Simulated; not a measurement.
The calculation used an electronic-structure code, DFT PBE, scalar-relativistic, plane waves, PAW. Settings: cutoff 420 eV, Γ-centred meshes spaced at most about 0.3 Å⁻¹, and about 0.25 Å⁻¹ or finer for metals (2π included), Gaussian smearing. No spin polarisation in the final relaxations.

Temperature and zero-point effects are left out.

Compare these two cells of BaNaF, each relaxed at this level.

1.

```xyz
3
Lattice="4.4341 0.0000 0.0000 -2.2170 3.8400 0.0000 0.0000 0.0000 6.9665" Properties=species:S:1:pos:R:3 pbc="T T T"
Na    0.0000    0.0000    0.0000
Ba    0.0000    2.5600    3.4832
F     2.2170    1.2800    3.4832
```

2.

```xyz
6
Lattice="4.1405 0.0000 0.0000 0.0000 4.1405 0.0000 0.0000 0.0000 10.7146" Properties=species:S:1:pos:R:3 pbc="T T T"
Na    2.0702    2.0702    0.0000
Na    0.0000    0.0000    0.0000
Ba    2.0702    0.0000    7.0570
Ba    0.0000    2.0702    3.6576
F     0.0000    2.0702    6.2282
F     2.0702    0.0000    4.4864
```

**Question.** Which form is favoured at zero pressure, and by what margin per atom?

**Answer.** Cell 1 is lower, by 111 meV/atom. Cell 1 has space group P-6m2 (No. 187), 39.5 Å³/atom and no gap on its mesh; cell 2 has space group P4/nmm (No. 129), 30.6 Å³/atom and no gap. Counting F atoms around Ba and Na (those within 1.25 times the shortest such distance or 1.15 times the sum of covalent radii, 1.27 where that leaves under three; a plus sign parts nearer from farther groups; the shortest distance is added where it exceeds 1.18 times the sum of covalent radii), cell 1 has Ba 3, Na 6 from 4.3 Å and cell 2 has Ba 1+4, Na 4 from 4.9 Å. The lower one is the more open, so pressure narrows the difference. In cell 1, Na has 6 Ba at 4.32 Å, 6 F at 4.32 Å and 6 Na at 4.43 Å; Ba is surrounded by 3 F at 2.56 Å, 6 Na at 4.32 Å and 6 Ba at 4.43 Å; F is surrounded by 3 Ba at 2.56 Å and 6 Na at 4.32 Å. In cell 2, around Na lie 4 Na at 2.93 Å; Ba has 1 F at 2.57 Å, 4 F at 3.04 Å, 4 Ba at 4.14 Å, 4 Na at 4.20 Å and 4 Ba at 4.49 Å; around F lie 1 Ba at 2.57 Å and 4 Ba at 3.04 Å. Both come from invented guesses.

Cells relaxed within their symmetry can be saddle points.

Time and hardware: of two of the runs behind this (PBE cell relaxation; inputs of 3 to 6 atoms), the shorter took 2.5 min of wall time and the longer 2.7 min, on one thread of Intel Xeon Platinum 8259CL (Skylake/Cascade Lake). Launch command: `dft run input.yaml --threads 1 --pin off --max-ram 2560MiB --backend cpu --events-out ev --progress --plain --runs-dir out`. The hosts were shared, and the program was a development build.
